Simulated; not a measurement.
Method: DFT PBE, scalar-relativistic, plane waves, PAW. Settings: cutoff 420 eV, Γ-centred meshes spaced at most about 0.3 Å⁻¹, and about 0.25 Å⁻¹ or finer for metals (2π included), Gaussian smearing. No spin polarisation.

All energies are static (0 K, no zero-point motion).

Compare these two cells of Zn4S3O, each relaxed at this level.

A.

```
Zn S O
1.0
    -2.45058    2.45058    5.03181
     2.45058   -2.45058    5.03181
     2.45058    2.45058   -5.03181
Zn S O
4 3 1
Direct
  0.50000 0.00000 0.50000
  0.00000 0.50000 0.50000
  0.20337 0.20337 0.00000
  0.79663 0.79663 0.00000
  0.25000 0.75000 0.50000
  0.75000 0.25000 0.50000
  0.50000 0.50000 0.00000
  0.00000 0.00000 0.00000
```

B.

```
Zn S O
1.0
     3.73168    0.00000    0.00000
     0.00000    3.73168    0.00000
     0.00000    0.00000   10.26985
Zn S O
4 3 1
Direct
  0.50000 0.00000 0.59096
  0.00000 0.50000 0.86285
  0.50000 0.00000 0.13715
  0.00000 0.50000 0.40904
  0.00000 0.00000 0.72662
  0.50000 0.50000 0.00000
  0.00000 0.00000 0.27337
  0.50000 0.50000 0.50000
```

Task: Which is lower in energy, and by how much?

Result: B is lower, by 285 meV/atom. A has S and O ordered on rock salt sites, space group I4/mmm (No. 139), 15.1 Å³/atom and no gap on its mesh; B has S and O ordered on zinc blende sites, space group P-4m2 (No. 115), 17.9 Å³/atom and a gap of 1.35 eV. Counting O or S atoms around Zn (for each partner element, those within 1.25 times its shortest distance or 1.15 times the sum of covalent radii, where it is the nearest in units of that sum or under 1.3; a plus sign parts groups by distance over the sum of covalent radii; a slash parts the counts of unlike sites), A has Zn 4/5+1 and B has Zn 4. The lower one is the more open, so pressure narrows the difference. In A, Zn on a site of symmetry mmm has 2 O at 2.45 Å and 4 S at 2.45–2.52 Å; S on a site of symmetry -4m2 is surrounded by 6 Zn at 2.50–2.52 Å; O has 2 Zn at 2.05 Å and 4 Zn at 2.45 Å; 2 more sites not described. In B, around Zn on its first site lie 2 O at 2.09 Å and 2 S at 2.33 Å; around S on a site of symmetry 2mm lie 4 Zn at 2.33 Å; around O lie 4 Zn at 2.09 Å; 2 more sites not described. Both come from invented guesses. Shaken at random and relaxed again, B came back. Checks on B: phonons real on a 2×2×1 q mesh, imaginary between its points (to 15i cm⁻¹, which can come from the interpolation).

Kohn–Sham gaps at this level usually fall short of measured ones. The zero gap of I4/mmm may come from the functional, which often closes small gaps. Cells without such a test can be saddle points.
